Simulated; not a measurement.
Cu Kα1 powder pattern (kinematic, no thermal factors).
2θ (°) (relative intensity): 20.17 (39), 28.68 (67), 35.32 (100), 41.01 (99), 46.11 (14), 50.81 (22), 59.39 (61), 63.40 (6), 67.26 (9), 71.03 (33), 74.70 (21), 78.32 (3), 81.89 (11), 88.95 (11)

The pattern is computed from a structure relaxed with DFT PBE, scalar-relativistic, plane waves, PAW. No spin polarisation. Its elements are Be, S.

Task: Give the structure.

Result: BeS.
Space group Pm-3m (No. 221). a = 4.398 Å, b = 4.398 Å, c = 4.398 Å, α = 90.00°, β = 90.00°, γ = 90.00°
| atom | site | symmetry | x | y | z |
| --- | --- | --- | --- | --- | --- |
| Be | 3d | 4/mm.m | 0.0000 | 0.5000 | 0.0000 |
| S | 3c | 4/mm.m | 0.5000 | 0.0000 | 0.5000 |

A pattern alone doesn't exclude other cells with like lines; this is the one computed.

Another cell of BeS relaxed alike, in P6_3mc, lies 1.14 eV/atom lower, so this cell isn't the stable form at this level.

The structure comes from a generated guess; another structure or a mixture of phases may lie lower.

Time and hardware: 3 of the runs behind this (inputs of 4 to 6 atoms) took 9.6 to 41 s of wall time each, on one thread of Intel Xeon Platinum 8259CL (Skylake/Cascade Lake) or Intel Xeon Platinum 8375C (Ice Lake). The hosts were shared, so the times are rough. The program was a development build.
